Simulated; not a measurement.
Computed with DFT PBE, scalar-relativistic, plane waves, PAW. The screen uses 420 eV, coarse Γ-centred meshes (up to 0.6 Å⁻¹ on the start cell), Gaussian smearing of 0.2 eV, tolerances of 0.08 eV/Å and 0.8 GPa and 16 steps at most, with the symmetry of each start kept. No spin polarisation. Energies are free energies per atom, good to about 0.1 eV/atom between metallic cells, end volumes are rough, and groups of ends are read at 0.1 Å.

Two unrelaxed guesses for Sc2InSb3:

A.

```xyz
6
Lattice="-2.7248 2.7248 5.4211 2.7248 -2.7248 5.4211 2.7248 2.7248 -5.4211" Properties=species:S:1:pos:R:3 pbc="T T T"
Sc    2.7248    0.0000    2.7105
Sc    0.0000    0.0000    0.0000
In    0.0000    2.7248    2.7105
Sb    0.0000    0.0000    8.1868
Sb    0.0000    0.0000    2.6553
Sb    0.0000    0.0000    5.4211
```

B.

```xyz
6
Lattice="4.0217 0.0000 0.0000 0.0000 4.0217 0.0000 0.0000 0.0000 8.7770" Properties=species:S:1:pos:R:3 pbc="T T T"
Sc    2.0109    0.0000    6.4878
Sc    0.0000    2.0109    2.2892
In    2.0109    2.0109    0.0000
Sb    2.0109    0.0000    3.3553
Sb    0.0000    2.0109    5.4217
Sb    0.0000    0.0000    0.0000
```

Question: Compare their energies before and after the relaxation.

Answer: As given, B is lower by 0.72 eV/atom. Relaxed, B is lower by 0.56 eV/atom, so the order holds. A goes from I-4m2 at 26.8 Å³/atom to I-4m2 at 32.8 Å³/atom and gains 0.22 eV/atom. B goes from P-4m2 at 23.7 Å³/atom to P-4m2 at 25.0 Å³/atom and gains 0.07 eV/atom. The closest pair in A goes from Sc–Sb at 2.66 Å to Sc–Sb at 2.76 Å. The closest pair in B goes from In–Sb at 2.84 Å to Sc–Sb at 2.99 Å. At the end: counting Sb atoms around In and Sc (those within 1.25 times the shortest such distance or 1.15 times the sum of covalent radii; a plus sign parts nearer from farther groups; a slash parts the counts of unlike sites), A has Sc 2/4, In 4 and B has Sc 7, In 4+4.

Spin–orbit coupling, which can matter for Sb, is left out.

Of two of the runs behind this (PBE cell relaxation; inputs of 6 atoms), the shorter took 53 s of wall time and the longer 56 s, on one thread of Arm Neoverse V2. Launch command: `dft run input.yaml --threads 1 --pin off --max-ram 2560MiB --backend cpu --events-out ev --progress --plain --runs-dir out`. The hosts were shared, and the program was a development build.
